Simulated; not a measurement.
# LaGa2 (AlB2 type): zero-pressure volume and bulk modulus with rPW86-PBE + rVV10, part 2 of 3

What volume and stiffness does rPW86-PBE + rVV10 give for LaGa2 (AlB2 type)?

DFT rPW86-PBE + rVV10, scalar-relativistic, plane waves, PAW. Earlier steps stand in the parts before.

## (5) Volume × 0.98 of the new zero

File input.yaml:

```yaml
crystal:
  lattice:
    - [4.3189949486, 0.0, 0.0]
    - [-2.1594974743, 3.7403593443, 0.0]
    - [0.0, 0.0, 4.4586672153]
  atoms:
    - { symbol: La, position: [0.0, 0.0, 0.0] }
    - { symbol: Ga, position: [0.3333333333, 0.6666666667, 0.5] }
    - { symbol: Ga, position: [0.6666666667, 0.3333333333, 0.5] }
basis:
  ecutwfc: 420
  ecutrho_ratio: 4
kpoints:
  mp_grid: { grid: [8, 8, 6] }
hamiltonian:
  xc: { exchange: rpw86, correlation: pbe }
  dispersion: rvv10
scf:
  occupations: { method: gaussian, width: 0.05 }
output:
  forces: true
  stress: true
  eigenvalues: true
relax:
  f_tol: 0.01
  max_steps: 40
  cell: { stress_tol: 0.1, fix: [volume] }
```

On the command line:

```sh
dft run input.yaml --threads 4 --pin off --max-ram 6144MiB --backend cpu --events-out ev --progress --plain --runs-dir out
```

Output:

```text
Warning: RAYON_NUM_THREADS=4 ignored (pool sized by the plan → 4); use --threads N
Engine: dft, aarch64-unknown-linux-gnu
Pseudopotentials: kind: paw
Pseudopotential: La, paw, valence charge 11, recommended cutoff 420 eV (normal), La.paw
Pseudopotential: Ga, paw, valence charge 13, recommended cutoff 420 eV (normal), Ga.paw
Functional definition: unnamed
  exchange = rpw86_x
  correlation = pbe_c + rvv10(6.3, 0.0093)
Crystal: 3 atoms, lattice volume = 72.028 Å³
Basis set: ecut = 420 eV, 1437 PW (Γ), exchange–correlation on 60×60×60 points (8 copies of the dense FFT grid, shifted against one another)
Bands: 23, of which v1, the nominal top of the filled ones, is band 19 counted from 1 (18 counted from 0)
Symmetry: 24 space group operations
Space group: P6/mmm (ITA 191), of the structure as read, at distance tolerance 4.2e-5 Å
k-points: 40 of 384
Non-local potential: La, projectors of the file, l = 0: 3, l = 1: 2, l = 2: 2, l = 3: 3
Non-local potential: Ga, projectors of the file, l = 0: 2, l = 1: 2, l = 2: 3, l = 3: 1
PAW form: soft (Blöchl's): semilocal exchange-correlation on the pseudo side does not see the compensation charge
rVV10 density: all electrons in the spheres
PAW frozen core: La, regenerated for the run's functional, and the local potential with it (the file was generated under x = pbe(κ = 0.804, μ = 0.2195149727645171), c = pbe(β = 0.06672455060314922))
PAW frozen core: Ga, regenerated for the run's functional, and the local potential with it (the file was generated under x = pbe(κ = 0.804, μ = 0.2195149727645171), c = pbe(β = 0.06672455060314922))
PAW one-centre angular grid: La, 590 points (default); XC on 96 Gauss nodes
PAW one-centre angular grid: Ga, 590 points (default); XC on 64 Gauss nodes
Initial density: superposition of atomic densities (neutral atoms: chi_scale 0, normalization atom), corrected by the library's trained network
Initial wavefunctions: pseudopotential atomic-orbital guess
Functional: x = rpw86, c = pbe(β = 0.06672455060314922) + rvv10(b = 6.3, C = 0.0093)
SCF iter   1: F=—  HF=-13924.486921 eV  |F-HF|=—  |Δ(HF+E_count)|=         —  Δρ=9.78e-3  dr2=4.54e-2  ethr=1.77e-3  ⟨swp⟩=5.4  Hψ=3814  notcnv=0
preconditioner: auto → Kerker (q_TF=auto, 2.442 Å⁻¹)  [metal: Δε(μ)=0.022 eV  Ē_g=13.467 eV  σ=0.050 eV  W_gap=0.25  n_scr=20 (ndim 8)  ℏωp=25.9 eV  f_vac=0.000  D(μ)=3.00/eV (n_scr^D=20)]
SCF iter   2: F=—  HF=-13924.480114 eV  |F-HF|=—  |Δ(HF+E_count)|=   6.81e-3  Δρ=3.31e-3  dr2=1.68e-2  ethr=1.23e-4  ⟨swp⟩=2.3  Hψ=2000  notcnv=0  defer=17
SCF iter   3: F=—  HF=-13924.479979 eV  |F-HF|=—  |Δ(HF+E_count)|=   1.35e-4  Δρ=2.08e-3  dr2=4.87e-3  ethr=4.54e-5  ⟨swp⟩=3.1  Hψ=1803  notcnv=0  defer=17
SCF iter   4: F=—  HF=-13924.479773 eV  |F-HF|=—  |Δ(HF+E_count)|=   2.07e-4  Δρ=3.61e-4  dr2=1.43e-4  ethr=1.32e-5  ⟨swp⟩=2.1  Hψ=1189  notcnv=0  defer=17
SCF iter   5: F=—  HF=-13924.479726 eV  |F-HF|=—  |Δ(HF+E_count)|=   4.66e-5  Δρ=6.37e-5  dr2=2.19e-6  ethr=3.87e-7  ⟨swp⟩=2.0  Hψ=1641  notcnv=0  defer=17
SCF iter   6: F=—  HF=-13924.479730 eV  |F-HF|=—  |Δ(HF+E_count)|=   3.53e-6  Δρ=1.55e-5  dr2=2.17e-7  ethr=5.93e-9  ⟨swp⟩=2.0  Hψ=1649  notcnv=0  defer=17
SCF iter   7: F=-13924.479730 eV  HF=-13924.479730 eV  |F-HF|=9.14e-9  |Δ(HF+E_count)|=   1.27e-7  Δρ=5.62e-6  dr2=4.36e-8  ethr=2.70e-10  ⟨swp⟩=7.0  Hψ=4244  notcnv=0
SCF 1 converged in 7 iterations: F = -13924.479730 eV  dr2 = 4.36e-8
relax step   1: F+E_penalty+E_count = -13924.47972965 eV  Δ(F+E_penalty+E_count) = +0.000e0 eV  max|allowed force component| = 1.480e-16 eV/Å  Δτ_max = 0.0000 Å  P = +1.412 GPa  Ω = 72.028 Å³  fix = [volume]  reactions: volume +1.412 GPa  (7 SCF iters, dr2 threshold 1.00e-7 eV, accepted)
rVV10 density: all electrons in the spheres
Initial density: handed on by an earlier stage of this run
Initial wavefunctions: those handed on with the density
iter 1 solved again at ethr=8.35e-8 eV; its pass at ethr=3.10e-3 eV (dr2=3.09e-5 eV) is discarded
SCF iter   1: F=—  HF=-13924.479928 eV  |F-HF|=—  |Δ(HF+E_count)|=         —  Δρ=1.64e-4  dr2=3.67e-5  ethr=8.35e-8  ⟨swp⟩=2.5  Hψ=5974  notcnv=0
preconditioner: auto → Kerker (q_TF=auto, 2.442 Å⁻¹)  [metal: Δε(μ)=0.041 eV  Ē_g=13.393 eV  σ=0.050 eV  W_gap=0.44  n_scr=20 (ndim 8)  ℏωp=25.9 eV  f_vac=0.000  D(μ)=2.74/eV (n_scr^D=20)]
SCF iter   2: F=—  HF=-13924.479924 eV  |F-HF|=—  |Δ(HF+E_count)|=   4.04e-6  Δρ=9.93e-5  dr2=1.35e-5  ethr=8.35e-8  ⟨swp⟩=1.9  Hψ=1018  notcnv=0
SCF iter   3: F=—  HF=-13924.479922 eV  |F-HF|=—  |Δ(HF+E_count)|=   2.00e-6  Δρ=2.86e-5  dr2=7.18e-7  ethr=3.64e-8  ⟨swp⟩=3.0  Hψ=1653  notcnv=0
SCF iter   4: F=-13924.479922 eV  HF=-13924.479922 eV  |F-HF|=2.03e-8  |Δ(HF+E_count)|=   2.52e-7  Δρ=8.99e-6  dr2=8.39e-8  ethr=3.14e-10  ⟨swp⟩=6.6  Hψ=4509  notcnv=0
SCF 2 converged in 4 iterations: F = -13924.479922 eV  dr2 = 8.39e-8
relax step   2: F+E_penalty+E_count = -13924.47992190 eV  Δ(F+E_penalty+E_count) = -1.923e-4 eV  max|allowed force component| = 1.850e-16 eV/Å  Δτ_max = 0.0000 Å  P = +1.369 GPa  Ω = 72.028 Å³  energy of the carried Pulay correction = +2.990e-6 eV  fix = [volume]  reactions: volume +1.369 GPa  (4 SCF iters, dr2 threshold 1.16e-7 eV, accepted)
rVV10 density: all electrons in the spheres
Initial wavefunctions: pseudopotential atomic-orbital guess (no wavefunctions were taken with the density)
iter 1 solved again at ethr=4.22e-8 eV; its pass at ethr=3.10e-3 eV (dr2=1.56e-5 eV) is discarded
SCF iter   1: F=—  HF=-13924.479908 eV  |F-HF|=—  |Δ(HF+E_count)|=         —  Δρ=4.12e-5  dr2=1.12e-7  ethr=4.22e-8  ⟨swp⟩=3.3  Hψ=6538  notcnv=0
preconditioner: auto → Kerker (q_TF=auto, 2.442 Å⁻¹)  [metal: Δε(μ)=0.041 eV  Ē_g=13.397 eV  σ=0.050 eV  W_gap=0.43  n_scr=20 (ndim 8)  ℏωp=25.9 eV  f_vac=0.000  D(μ)=2.75/eV (n_scr^D=20)]
SCF iter   2: F=—  HF=-13924.479917 eV  |F-HF|=—  |Δ(HF+E_count)|=   9.25e-6  Δρ=2.16e-5  dr2=7.05e-8  ethr=3.03e-10  ⟨swp⟩=2.0  Hψ=1532  notcnv=0
SCF iter   3: F=—  HF=-13924.479919 eV  |F-HF|=—  |Δ(HF+E_count)|=   2.51e-6  Δρ=7.42e-6  dr2=2.41e-8  ethr=1.90e-10  ⟨swp⟩=3.0  Hψ=1581  notcnv=0
SCF iter   4: F=—  HF=-13924.479920 eV  |F-HF|=—  |Δ(HF+E_count)|=   2.09e-7  Δρ=2.84e-6  dr2=2.11e-9  ethr=6.51e-11  ⟨swp⟩=2.0  Hψ=1498  notcnv=0
SCF iter   5: F=-13924.479920 eV  HF=-13924.479920 eV  |F-HF|=1.02e-10  |Δ(HF+E_count)|=   4.43e-8  Δρ=2.87e-7  dr2=7.15e-11  ethr=1.00e-12  ⟨swp⟩=3.7  Hψ=4206  notcnv=0
SCF 3 converged in 5 iterations: F = -13924.479920 eV  dr2 = 7.15e-11
relax step   3: F+E_penalty+E_count = -13924.47991956 eV  Δ(F+E_penalty+E_count) = +2.339e-6 eV  max|allowed force component| = 2.220e-16 eV/Å  Δτ_max = 0.0000 Å  P = +1.369 GPa  Ω = 72.028 Å³  fix = [volume]  reactions: volume +1.369 GPa  stress off target by 2.21e-2 GPa on what of the cell is left free  SCF on the basis re-selected at this cell (its energy is not comparable with the rows above)  (5 SCF iters)
basis re-selected at this cell: Δ(F+E_penalty+E_count) = +2.339e-6 eV, ΔP = -0.000 GPa vs the last step (what re-selecting the basis moved, of the pressure what is left beyond the Pulay correction that the steps carried, after the strain that the cell walked since its last selection, with what the two solves' SCF thresholds leave and, on support functions, any second-order correction that the steps lacked; it is no measure of the basis error at this ecutwfc). This SCF's stress stands 2.21e-2 GPa from its target on what of the cell is left free (relax.cell.stress_tol is 1.00e-1 GPa) and its largest allowed force component is 2.22e-16 eV/Å (relax.f_tol is 1.00e-2 eV/Å): within both
SCF converged after 5 iterations
Free energy (F): -13924.479920 eV
Harris-Foulkes:  -13924.479920 eV  (|F-HF|=1.02e-10)
Internal energy: -13924.476479 eV  (E = F + TS)
E sigma→0 (E₀):  -13924.478199 eV
Entropy (-TS):   -0.003440 eV (-1.147 meV/atom)
Fermi energy:    10.392761 eV
--- Per-component energies (eV) ---
  E_band       = -88.965926
  E_kinetic    = 424.070165
  E_local      = -4387.308006  (includes V_loc(G=0)·N_el)
  E_nonlocal   = 927.404279
  E_hartree    = 2042.744845
  E_xc         = -270.904343
  E_vxc        = -263.921713  (∫ρ·V_xc dr)
  E_paw        = -9503.697620  (= ΣΔE_a)
  E_vpaw       = -874.702479  (= ΣTr[D̂ρ^β])
  E_aug_tail   = 0.002031  (compensation charges beyond the density's cutoff)
  E_ewald      = -3154.851747
  E_core_change = -1.936083  (= ΣΔE_core)
  E_smearing   = -0.003440  (= −TS)
  E_closure    = -0.000000  (closes the sum)
  Σ components = -13924.479920   (vs F -13924.479920, Δ=0.00e0)
--- Forces (eV/Å), atoms counted from 1 ---
  atom   1  La    -0.00000000    -0.00000000     0.00000000
  atom   2  Ga    -0.00000000    -0.00000000    -0.00000000
  atom   3  Ga     0.00000000     0.00000000     0.00000000
  max |Σ_I F_I| component: 2.52e-29 eV/Å
--- Stress (GPa, compression-positive) ---
        1.379980       0.000000      -0.000000
        0.000000       1.379980       0.000000
       -0.000000       0.000000       1.346790
  P = ⅓ Tr σ = 1.3689 GPa (13.689 kbar)
--- Band table (eV; the first three rows and the last of 40) ---
  k-point 0: bands = ["-22.0499", "-5.7898", "-5.6126", "-5.6126", "-3.9605", "-3.9027", "-3.9027", "-3.8642", "-3.8642", "-3.7174", "-3.7174", "-3.6394", "-3.6394", "-3.5916", "1.4748", "9.8278", "9.8278", "10.2046", "10.4100", "10.7397", "12.2907", "12.2907", "12.5085"]
  k-point 1: bands = ["-22.0473", "-5.8667", "-5.6075", "-5.6075", "-3.9550", "-3.9026", "-3.9026", "-3.8656", "-3.8656", "-3.7266", "-3.7266", "-3.6306", "-3.6306", "-3.5895", "1.7104", "8.9958", "9.9949", "9.9949", "10.8915", "11.2617", "12.1498", "12.1498", "12.4829"]
  k-point 2: bands = ["-22.0423", "-6.0126", "-5.5974", "-5.5974", "-3.9451", "-3.9024", "-3.9024", "-3.8684", "-3.8684", "-3.7412", "-3.7412", "-3.6167", "-3.6167", "-3.5854", "2.2394", "7.6936", "10.4385", "10.4385", "11.3249", "11.6969", "11.6969", "12.0621", "12.3546"]
  k-point 39: bands = ["-22.0144", "-5.9499", "-5.8604", "-5.7823", "-4.1085", "-3.9740", "-3.9358", "-3.9032", "-3.7429", "-3.7077", "-3.6227", "-3.6055", "-3.6003", "-3.4572", "3.8097", "4.6533", "8.6840", "9.7051", "9.9966", "12.3823", "12.3846", "12.5303", "12.5389"]
--- Relaxed structure (2 steps of the walk, 2 accepted, 1 SCFs on fresh bases) ---
  F+E_penalty+E_count = -13924.47991956 eV   max|allowed force component| = 2.220e-16 eV/Å   (the final SCF, on the basis selected at the relaxed cell)
  cell:  # Å, volume = 72.0280 Å³
    - [4.324114424387346, 0.0, 0.0]
    - [-2.162057212193673, 3.7447929403901674, 0.0]
    - [0.0, 0.0, 4.448115909604881]
  atoms:
    - { symbol: La, position: [3.461947374806462e-35, 2.2169523322135257e-35, 0.0] }
    - { symbol: Ga, position: [0.3333333333333333, 0.6666666666666666, 0.5] }
    - { symbol: Ga, position: [0.6666666666666665, 0.3333333333333333, 0.5] }
```

Wall time 4.7 s (4 threads of Arm Neoverse V1, shared host); peak memory 0.46 GiB.

Relaxation path:

| step | energy from step 1 (meV/atom) | largest force component (eV/Å) | pressure (GPa) | volume (Å³/atom) |
| --- | --- | --- | --- | --- |
| 1 | 0.0 | 0.000 | 1.41 | 24.009 |
| 2 | -0.1 | 0.000 | 1.37 | 24.009 |
| 3 | -0.1 | 0.000 | 1.37 | 24.009 |

Step 1 is the start. Step 3 repeats the geometry before it on a plane-wave basis chosen anew for the final cell, which leaves the energy as it was. The run keeps the 24 symmetry operations that it found, so it can't reach a distortion that breaks them.

This gives: volume 24.009 Å³/atom, pressure 1.37 GPa, no gap.

## (6) Volume × 1.02 of the new zero

input.yaml: that of step 5 with these lines changed.

```diff
@@ -2,5 +2,5 @@
   lattice:
-    - [4.3189949486, 0.0, 0.0]
-    - [-2.1594974743, 3.7403593443, 0.0]
-    - [0.0, 0.0, 4.4586672153]
+    - [4.3769749537, 0.0, 0.0]
+    - [-2.1884874769, 3.7905715016, 0.0]
+    - [0.0, 0.0, 4.5185222397]
   atoms:
```

On the command line:

```sh
dft run input.yaml --threads 4 --pin off --max-ram 6144MiB --backend cpu --events-out ev --progress --plain --runs-dir out
```

Output:

```text
Warning: RAYON_NUM_THREADS=4 ignored (pool sized by the plan → 4); use --threads N
[... 7 set-up lines as earlier in the session ...]
Crystal: 3 atoms, lattice volume = 74.968 Å³
Basis set: ecut = 420 eV, 1509 PW (Γ), exchange–correlation on 60×60×64 points (8 copies of the dense FFT grid, shifted against one another)
Bands: 23, of which v1, the nominal top of the filled ones, is band 19 counted from 1 (18 counted from 0)
[... 2 set-up lines as earlier in the session ...]
k-points: 40 of 384
[... 3 set-up lines as earlier in the session ...]
rVV10 density: all electrons in the spheres
[... 7 set-up lines as earlier in the session ...]
SCF iter   1: F=—  HF=-13924.486821 eV  |F-HF|=—  |Δ(HF+E_count)|=         —  Δρ=9.63e-3  dr2=4.38e-2  ethr=1.77e-3  ⟨swp⟩=5.3  Hψ=3805  notcnv=0
preconditioner: auto → Resta (q_TF=auto, 2.425 Å⁻¹)  ε∞=4.6  [insulator: Δε(μ)=0.157 eV  Ē_g=13.352 eV  σ=0.050 eV  W_gap=0.51  n_scr=20 (ndim 8)  ℏωp=25.4 eV  f_vac=0.000  D(μ)=3.07/eV (n_scr^D=20)  ε∞_Penn≈4.6]
SCF iter   2: F=—  HF=-13924.478304 eV  |F-HF|=—  |Δ(HF+E_count)|=   8.52e-3  Δρ=2.70e-3  dr2=9.10e-3  ethr=1.18e-4  ⟨swp⟩=2.9  Hψ=2072  notcnv=0  defer=16
preconditioner: auto → Kerker (q_TF=auto, 2.425 Å⁻¹)  [metal: Δε(μ)=0.039 eV  Ē_g=13.396 eV  σ=0.050 eV  W_gap=0.42  n_scr=20 (ndim 8)  ℏωp=25.4 eV  f_vac=0.000  D(μ)=2.97/eV (n_scr^D=20)]
SCF iter   3: F=—  HF=-13924.479781 eV  |F-HF|=—  |Δ(HF+E_count)|=   1.48e-3  Δρ=1.78e-3  dr2=2.58e-3  ethr=2.46e-5  ⟨swp⟩=2.0  Hψ=1672  notcnv=0  defer=16
SCF iter   4: F=—  HF=-13924.480359 eV  |F-HF|=—  |Δ(HF+E_count)|=   5.78e-4  Δρ=3.25e-4  dr2=1.03e-4  ethr=6.98e-6  ⟨swp⟩=2.0  Hψ=1369  notcnv=0  defer=16
SCF iter   5: F=—  HF=-13924.480344 eV  |F-HF|=—  |Δ(HF+E_count)|=   1.50e-5  Δρ=6.50e-5  dr2=3.65e-6  ethr=2.79e-7  ⟨swp⟩=2.0  Hψ=1591  notcnv=0  defer=16
SCF iter   6: F=—  HF=-13924.480343 eV  |F-HF|=—  |Δ(HF+E_count)|=   3.47e-7  Δρ=1.83e-5  dr2=6.44e-7  ethr=9.88e-9  ⟨swp⟩=2.0  Hψ=1597  notcnv=0  defer=16
SCF iter   7: F=-13924.480343 eV  HF=-13924.480343 eV  |F-HF|=1.47e-8  |Δ(HF+E_count)|=   3.27e-8  Δρ=6.53e-6  dr2=7.82e-8  ethr=2.70e-10  ⟨swp⟩=5.9  Hψ=4769  notcnv=0
SCF 1 converged in 7 iterations: F = -13924.480343 eV  dr2 = 7.82e-8
relax step   1: F+E_penalty+E_count = -13924.48034347 eV  Δ(F+E_penalty+E_count) = +0.000e0 eV  max|allowed force component| = 1.604e-16 eV/Å  Δτ_max = 0.0000 Å  P = -1.244 GPa  Ω = 74.968 Å³  fix = [volume]  reactions: volume -1.244 GPa  (7 SCF iters, dr2 threshold 1.00e-7 eV, accepted)
rVV10 density: all electrons in the spheres
[... 2 set-up lines as earlier in the session ...]
iter 1 solved again at ethr=9.63e-8 eV; its pass at ethr=3.10e-3 eV (dr2=3.56e-5 eV) is discarded
SCF iter   1: F=—  HF=-13924.480558 eV  |F-HF|=—  |Δ(HF+E_count)|=         —  Δρ=1.71e-4  dr2=4.12e-5  ethr=9.63e-8  ⟨swp⟩=2.4  Hψ=6034  notcnv=0
preconditioner: auto → Resta (q_TF=auto, 2.425 Å⁻¹)  ε∞=4.6  [insulator: Δε(μ)=0.074 eV  Ē_g=13.296 eV  σ=0.050 eV  W_gap=0.66  n_scr=20 (ndim 8)  ℏωp=25.4 eV  f_vac=0.000  D(μ)=2.70/eV (n_scr^D=20)  ε∞_Penn≈4.6]
SCF iter   2: F=—  HF=-13924.480552 eV  |F-HF|=—  |Δ(HF+E_count)|=   6.22e-6  Δρ=8.59e-5  dr2=8.62e-6  ethr=9.63e-8  ⟨swp⟩=2.0  Hψ=1093  notcnv=0
SCF iter   3: F=—  HF=-13924.480551 eV  |F-HF|=—  |Δ(HF+E_count)|=   7.24e-7  Δρ=2.20e-5  dr2=3.71e-7  ethr=2.33e-8  ⟨swp⟩=2.7  Hψ=1643  notcnv=0
SCF iter   4: F=-13924.480551 eV  HF=-13924.480551 eV  |F-HF|=5.32e-8  |Δ(HF+E_count)|=   1.85e-8  Δρ=8.83e-6  dr2=4.56e-8  ethr=3.35e-10  ⟨swp⟩=6.5  Hψ=4331  notcnv=0
SCF 2 converged in 4 iterations: F = -13924.480551 eV  dr2 = 4.56e-8
relax step   2: F+E_penalty+E_count = -13924.48055087 eV  Δ(F+E_penalty+E_count) = -2.074e-4 eV  max|allowed force component| = 2.467e-16 eV/Å  Δτ_max = 0.0000 Å  P = -1.206 GPa  Ω = 74.968 Å³  energy of the carried Pulay correction = -9.791e-6 eV  fix = [volume]  reactions: volume -1.206 GPa  (4 SCF iters, dr2 threshold 1.24e-7 eV, accepted)
rVV10 density: all electrons in the spheres
[... 1 set-up line as earlier in the session ...]
iter 1 solved again at ethr=4.74e-8 eV; its pass at ethr=3.10e-3 eV (dr2=1.75e-5 eV) is discarded
SCF iter   1: F=—  HF=-13924.480557 eV  |F-HF|=—  |Δ(HF+E_count)|=         —  Δρ=4.41e-5  dr2=8.08e-8  ethr=4.74e-8  ⟨swp⟩=3.2  Hψ=6583  notcnv=0
preconditioner: auto → Resta (q_TF=auto, 2.425 Å⁻¹)  ε∞=4.6  [insulator: Δε(μ)=0.075 eV  Ē_g=13.291 eV  σ=0.050 eV  W_gap=0.66  n_scr=20 (ndim 8)  ℏωp=25.4 eV  f_vac=0.000  D(μ)=2.68/eV (n_scr^D=20)  ε∞_Penn≈4.6]
SCF iter   2: F=—  HF=-13924.480565 eV  |F-HF|=—  |Δ(HF+E_count)|=   8.29e-6  Δρ=2.25e-5  dr2=3.01e-8  ethr=2.18e-10  ⟨swp⟩=2.0  Hψ=1649  notcnv=0
SCF iter   3: F=—  HF=-13924.480568 eV  |F-HF|=—  |Δ(HF+E_count)|=   2.66e-6  Δρ=1.12e-5  dr2=1.03e-8  ethr=8.15e-11  ⟨swp⟩=2.0  Hψ=1497  notcnv=0
SCF iter   4: F=—  HF=-13924.480568 eV  |F-HF|=—  |Δ(HF+E_count)|=   8.21e-7  Δρ=1.95e-6  dr2=6.98e-10  ethr=2.78e-11  ⟨swp⟩=2.6  Hψ=1617  notcnv=0
SCF iter   5: F=-13924.480568 eV  HF=-13924.480568 eV  |F-HF|=5.46e-12  |Δ(HF+E_count)|=   2.43e-8  Δρ=1.17e-7  dr2=1.01e-11  ethr=1.00e-12  ⟨swp⟩=3.9  Hψ=4118  notcnv=0
SCF 3 converged in 5 iterations: F = -13924.480568 eV  dr2 = 1.01e-11
relax step   3: F+E_penalty+E_count = -13924.48056847 eV  Δ(F+E_penalty+E_count) = -1.760e-5 eV  max|allowed force component| = 9.252e-17 eV/Å  Δτ_max = 0.0000 Å  P = -1.206 GPa  Ω = 74.968 Å³  fix = [volume]  reactions: volume -1.206 GPa  stress off target by 9.71e-3 GPa on what of the cell is left free  SCF on the basis re-selected at this cell (its energy is not comparable with the rows above)  (5 SCF iters)
basis re-selected at this cell: Δ(F+E_penalty+E_count) = -1.760e-5 eV, ΔP = +0.000 GPa vs the last step (what re-selecting the basis moved, of the pressure what is left beyond the Pulay correction that the steps carried, after the strain that the cell walked since its last selection, with what the two solves' SCF thresholds leave and, on support functions, any second-order correction that the steps lacked; it is no measure of the basis error at this ecutwfc). This SCF's stress stands 9.71e-3 GPa from its target on what of the cell is left free (relax.cell.stress_tol is 1.00e-1 GPa) and its largest allowed force component is 9.25e-17 eV/Å (relax.f_tol is 1.00e-2 eV/Å): within both
SCF converged after 5 iterations
Free energy (F): -13924.480568 eV
Harris-Foulkes:  -13924.480568 eV  (|F-HF|=5.46e-12)
Internal energy: -13924.477212 eV  (E = F + TS)
E sigma→0 (E₀):  -13924.478890 eV
Entropy (-TS):   -0.003356 eV (-1.119 meV/atom)
Fermi energy:    9.916141 eV
--- Per-component energies (eV) ---
  E_band       = -107.727057
  E_kinetic    = 422.173006
  E_local      = -4457.665797  (includes V_loc(G=0)·N_el)
  E_nonlocal   = 927.609156
  E_hartree    = 2069.129761
  E_xc         = -269.937509
  E_vxc        = -262.638130  (∫ρ·V_xc dr)
  E_paw        = -9504.087025  (= ΣΔE_a)
  E_vpaw       = -875.466883  (= ΣTr[D̂ρ^β])
  E_aug_tail   = 0.002028  (compensation charges beyond the density's cutoff)
  E_ewald      = -3109.764749
  E_core_change = -1.936083  (= ΣΔE_core)
  E_smearing   = -0.003356  (= −TS)
  E_closure    = 0.000000  (closes the sum)
  Σ components = -13924.480568   (vs F -13924.480568, Δ=0.00e0)
--- Forces (eV/Å), atoms counted from 1 ---
  atom   1  La     0.00000000     0.00000000     0.00000000
  atom   2  Ga    -0.00000000     0.00000000     0.00000000
  atom   3  Ga     0.00000000    -0.00000000    -0.00000000
  max |Σ_I F_I| component: 5.55e-17 eV/Å
--- Stress (GPa, compression-positive) ---
       -1.210409       0.000000       0.000000
        0.000000      -1.210409       0.000000
        0.000000       0.000000      -1.195843
  P = ⅓ Tr σ = -1.2056 GPa (-12.056 kbar)
--- Band table (eV; the first three rows and the last of 40) ---
  k-point 0: bands = ["-22.6867", "-6.4070", "-6.2390", "-6.2390", "-4.4304", "-4.3799", "-4.3799", "-4.3429", "-4.3429", "-4.2099", "-4.2099", "-4.1349", "-4.1349", "-4.0897", "1.1195", "9.3915", "9.3915", "9.7270", "9.8470", "10.1413", "11.6750", "11.6750", "11.8619"]
  k-point 1: bands = ["-22.6848", "-6.4682", "-6.2351", "-6.2351", "-4.4265", "-4.3799", "-4.3799", "-4.3441", "-4.3441", "-4.2164", "-4.2164", "-4.1285", "-4.1285", "-4.0881", "1.3304", "8.4899", "9.5500", "9.5500", "10.2838", "10.7326", "11.5712", "11.5712", "11.8442"]
  k-point 2: bands = ["-22.6810", "-6.5854", "-6.2272", "-6.2272", "-4.4191", "-4.3797", "-4.3797", "-4.3464", "-4.3464", "-4.2273", "-4.2273", "-4.1180", "-4.1180", "-4.0847", "1.8045", "7.2333", "9.9694", "9.9694", "10.6863", "11.1922", "11.1922", "11.4733", "11.7552"]
  k-point 39: bands = ["-22.6575", "-6.5316", "-6.4586", "-6.3885", "-4.5760", "-4.4456", "-4.4101", "-4.3793", "-4.2373", "-4.2028", "-4.1189", "-4.1026", "-4.0993", "-3.9656", "3.4156", "4.2370", "8.1808", "9.2312", "9.4857", "11.7514", "11.7599", "11.8888", "11.8955"]
--- Relaxed structure (2 steps of the walk, 2 accepted, 1 SCFs on fresh bases) ---
  F+E_penalty+E_count = -13924.48056847 eV   max|allowed force component| = 9.252e-17 eV/Å   (the final SCF, on the basis selected at the relaxed cell)
  cell:  # Å, volume = 74.9679 Å³
    - [4.371171242763529, 2.8829260625894022e-11, 7.094799760117382e-31]
    - [-2.185585621406731, 3.7855453405107964, 9.312619937029196e-20]
    - [2.751802453197942e-34, 1.1101038531408453e-19, 4.530528910064031]
  atoms:
    - { symbol: La, position: [-7.711734317708583e-36, -5.645381334987984e-36, 0.0] }
    - { symbol: Ga, position: [0.3333333333333333, 0.6666666666666665, 0.4999999999999999] }
    - { symbol: Ga, position: [0.6666666666666665, 0.33333333333333326, 0.4999999999999999] }
```

It took 4.9 s on 4 threads of Arm Neoverse V1, shared host; peak memory 0.46 GiB.

Relaxation path:

```
step  energy from step 1 (meV/atom)  largest force component (eV/Å)  pressure (GPa)  volume (Å³/atom)
   1                            0.0                           0.000           -1.24            24.989
   2                           -0.1                           0.000           -1.21            24.989
   3                           -0.1                           0.000           -1.21            24.989
```

Step 1 is the start. Step 3 repeats the geometry before it on a plane-wave basis chosen anew for the final cell, which leaves the energy as it was.

In short: volume 24.989 Å³/atom, pressure -1.21 GPa, metallic.

(Continued in part 3 of 3.)
